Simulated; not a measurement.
Energy ranking of Cd3SeS2 structures

The calculation used DFT PBE, scalar-relativistic, plane waves, PAW. Settings: cutoff 420 eV, Γ-centred meshes spaced at most about 0.3 Å⁻¹, and about 0.25 Å⁻¹ or finer for metals (2π included), Gaussian smearing. No spin polarisation.

Formation energies are uncorrected and refer to the elements' standard structures at the same level.

These are static total energies at zero pressure. Only the structures computed here compete, so a lower one can exist. No dispersion correction is applied, so the spacing and binding between layers, chains or molecules are poorly described (P-4m2), and this can change margins and order among such cells. Kohn–Sham gaps at this level usually fall short of measured ones. The zero gap of P6/mmm at 23.9 Å³/atom, P6/mmm at 24.5 Å³/atom, P4/mmm at 20.8 Å³/atom may come from the functional, which often closes small gaps. The reference forms of S and Se are held partly by dispersion forces, which this level lacks.

Invented guesses were relaxed alike, and ends that match in structure were merged. ΔE counts from the first row. Coordination counts S or Se atoms around Cd (for each partner element, those within 1.25 times its shortest distance or 1.15 times the sum of covalent radii, where it is the nearest in units of that sum or under 1.3; a plus sign parts groups by distance over the sum of covalent radii; the shortest distance is added where it exceeds 1.18 times the sum of covalent radii; a slash parts the counts of unlike sites). The ends were matched against large subsets of the Crystallography Open Database and the Materials Project, so a missing match doesn't prove that a structure is unreported.

```
 #                           reached from  type and space group  atoms  Å³/atom       coordination  ΔE (meV/atom)  gap on mesh (eV)  in databases                               checks
 1    a cell proposed by chemical analogy       Cmc2_1 (No. 36)     12     27.2               Cd 4              0              0.91      no match                                    -
 2    a cell proposed by chemical analogy         Imm2 (No. 44)      6     27.2               Cd 4              2              0.79      no match                                    -
 3  Se and S ordered on zinc blende sites       I-4m2 (No. 119)      6     27.2               Cd 4              3              0.80      no match                                    -
 4     Se and S ordered on wurtzite sites        P3m1 (No. 156)     12     27.2               Cd 4              5              0.65      no match                                    -
 5     Se and S ordered on wurtzite sites      P6_3mc (No. 186)     12     27.2               Cd 4              5              0.73      no match  no imaginary mode on a 2×2×1 q mesh
 6     Se and S ordered on wurtzite sites        P3m1 (No. 156)     12     27.2               Cd 4              5              0.71      no match                                    -
 7  Se and S ordered on zinc blende sites        P3m1 (No. 156)      6     27.2               Cd 4              6              0.66      no match  no imaginary mode on a 2×2×1 q mesh
 8                  Li3MnAs2 type (P-4m2)       P-4m2 (No. 115)      6     31.2               Cd 4            406              0.00      no match                                    -
 9                            random cell      P6/mmm (No. 191)      6     23.9             Cd 4+2            441              0.00      no match                                    -
10                            random cell      P4/mmm (No. 123)      6     23.8               Cd 4            549              0.00      no match                                    -
11                  LuB2Os3 type (P6/mmm)      P6/mmm (No. 191)      6     24.5               Cd 4            608              0.00      no match                                    -
12                 Pr3MgAl2 type (P4/mmm)      P4/mmm (No. 123)      6     20.8  Cd 8/8 from 3.0 Å            618              0.00      no match                                    -
```

The first two are tied within the noise. The first: Space group Cmc2_1 (No. 36), orthorhombic, a = 12.775 Å, b = 7.373 Å, c = 6.934 Å. Cd on a site of symmetry 1 is surrounded by 3 S at 2.57 Å and 1 Se at 2.68 Å; Cd on a site of symmetry m has 2 S at 2.57 Å and 2 Se at 2.68 Å; around Se lie 4 Cd at 2.68 Å; S is surrounded by 4 Cd at 2.57 Å. Its energy over the elements is −0.648 eV/atom. A negative formation energy is needed for stability but isn't enough: competing phases decide. An observed structure of this formula, if there is one, may be missing.

```cif
data_structure
_symmetry_space_group_name_H-M 'P 1'
_symmetry_Int_Tables_number 1
_cell_length_a 7.3750
_cell_length_b 7.3750
_cell_length_c 6.9343
_cell_angle_alpha 90.000
_cell_angle_beta 90.000
_cell_angle_gamma 59.983
_cell_volume 326.58
loop_
_atom_site_label
_atom_site_type_symbol
_atom_site_fract_x
_atom_site_fract_y
_atom_site_fract_z
_atom_site_occupancy
Cd1 Cd 0.48985 0.16650 0.62963 1
Cd2 Cd 0.51015 0.83350 0.12963 1
Cd3 Cd 0.82289 0.17711 0.11387 1
Cd4 Cd 0.17711 0.82289 0.61387 1
Cd5 Cd 0.83350 0.51015 0.62963 1
Cd6 Cd 0.16650 0.48985 0.12963 1
Se1 Se 0.83008 0.16992 0.50025 1
Se2 Se 0.16992 0.83008 0.00025 1
S1 S 0.49650 0.16673 0.00081 1
S2 S 0.50350 0.83327 0.50081 1
S3 S 0.83327 0.50350 0.00081 1
S4 S 0.16673 0.49650 0.50081 1
```

The second: Space group Imm2 (No. 44), orthorhombic, a = 4.253 Å, b = 12.769 Å, c = 6.009 Å. Cd on a site of symmetry m is surrounded by 3 S at 2.57–2.58 Å and 1 Se at 2.68 Å; around Cd on a site of symmetry mm2 lie 2 S at 2.57 Å and 2 Se at 2.66 Å; Se has 4 Cd at 2.66–2.68 Å; around S lie 4 Cd at 2.57–2.58 Å. Counting S or Se atoms around Cd, the first and the second both have Cd 4. Shaken at random and relaxed again, row 3 came back. Shaken at random and relaxed again, row 4 came back. Shaken at random and relaxed again, row 5 came back. Cells without such a test can be saddle points.
